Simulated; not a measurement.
**What a trial cell of CaHg3 relaxes into**

These are results of DFT PBE, scalar-relativistic, plane waves, PAW, not measurements. Cutoff 420 eV, Γ-centred k mesh, Gaussian smearing, no spin polarisation in the final step.

CaHg3 was placed on the Cu3Au (L1_2) structure type (Pm-3m, No. 221), with Ca in place of Au, Hg in place of Cu, at a guessed volume.

```
CELL_PARAMETERS angstrom
4.61083 0.00000 0.00000
0.00000 4.61083 0.00000
0.00000 0.00000 4.61083
ATOMIC_POSITIONS crystal
Ca 0.00000 0.00000 0.00000
Hg 0.00000 0.50000 0.50000
Hg 0.50000 0.00000 0.50000
Hg 0.50000 0.50000 0.00000
```

Cell and atoms relax at zero pressure; the relaxation can't lower the symmetry of the start.

The zero of energy is the elements' standard structures at the same level; no fitted shifts are applied.

(1) Describe the relaxed structure.

(2) What are its volume, energy, density and gap?

Answers

(1) It keeps Pm-3m (No. 221). The result has the Cu3Au (L1_2) structure. Conventional cell: a = 4.706 Å. Around Ca lie 12 Hg at 3.33 Å; Hg is coordinated by 4 Ca at 3.33 Å and 8 Hg at 3.33 Å.

```
Ca Hg
1.0
     4.70647    0.00000    0.00000
     0.00000    4.70647    0.00000
     0.00000    0.00000    4.70647
Ca Hg
1 3
Direct
  0.00000 0.00000 0.00000
  0.00000 0.50000 0.50000
  0.50000 0.00000 0.50000
  0.50000 0.50000 0.00000
```

(2) The volume per atom is 26.06 Å³, the density is 10.22 g/cm³ and the energy over the elements is -0.39 eV/atom. The gap on the 10×10×10 mesh is 0 eV (a metal).

The final run used a 10×10×10 mesh on its 4-atom cell and 0.10 eV smearing. For metals, differences of a few meV/atom aren't resolved. Spin–orbit coupling is left out. A structure relaxed within its symmetry needn't be a true minimum.

Cost: 3 runs of about 1.9 core-minutes in all, on Arm Neoverse N1 (shared hosts).